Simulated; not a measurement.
A relaxed cell of InRh$_{3}$N against its rivals

Atoms and cell were relaxed at zero pressure (-4.5 % in volume from the start). The relaxed cell:

```xyz
5
Lattice="4.0888 0.0000 0.0000 0.0000 4.0888 0.0000 0.0000 0.0000 4.0888" Properties=species:S:1:pos:R:3 pbc="T T T"
In    0.0000    0.0000    0.0000
N     2.0444    2.0444    2.0444
Rh    2.0444    2.0444    0.0000
Rh    0.0000    2.0444    2.0444
Rh    2.0444    0.0000    2.0444
```

Space group Pm-3m (No. 221); conventional cell a = 4.089 Å, b = 4.089 Å, c = 4.089 Å, α = 90.00°, β = 90.00°, γ = 90.00°.

Computed with plane-wave PAW DFT: r2SCAN, 500 eV cutoff, 6×6×6 Γ-centred mesh, gaussian occupations of width 0.013 eV. Spin: none; no U, no spin-orbit coupling.

Problem. Where does it lie against the elements?

Solution. -0.091 eV an atom at 0 K against the elements' lowest computed crystals and the free molecules of gases, with no empirical correction.

Problem. Is it stable against splitting into other phases?

Solution. Among the phases that we computed and relaxed alike, the lowest mixture with other formulas is 20 % N₂ + 40 % Rh + 40 % InRh (shares of atoms). The cell lies 116 meV an atom above it, so it would gain by splitting into them.

The start was: a known structure type with other elements put in, at an estimated volume. An invented cell need not be a known compound.

Caveats: an odd electron count without spin, so a state with a moment may lie lower; differences under 20 meV an atom lie within the error of meshes and cutoff; no moments were allowed, so a magnetic state may lie lower; the relaxation keeps the start's symmetry, so a distorted cell may lie lower; a metal without spin among anions, where moments or a distortion may lower the energy.

The run behind this (5 atoms in its input) needed 34 s on 2 threads of Arm Neoverse V2. The command was `dft run input.yaml --threads 2 --pin off --max-ram 3584MiB --backend cpu --events-out ev --progress --plain --runs-dir out`. The host was shared with other jobs. The program was a development build.
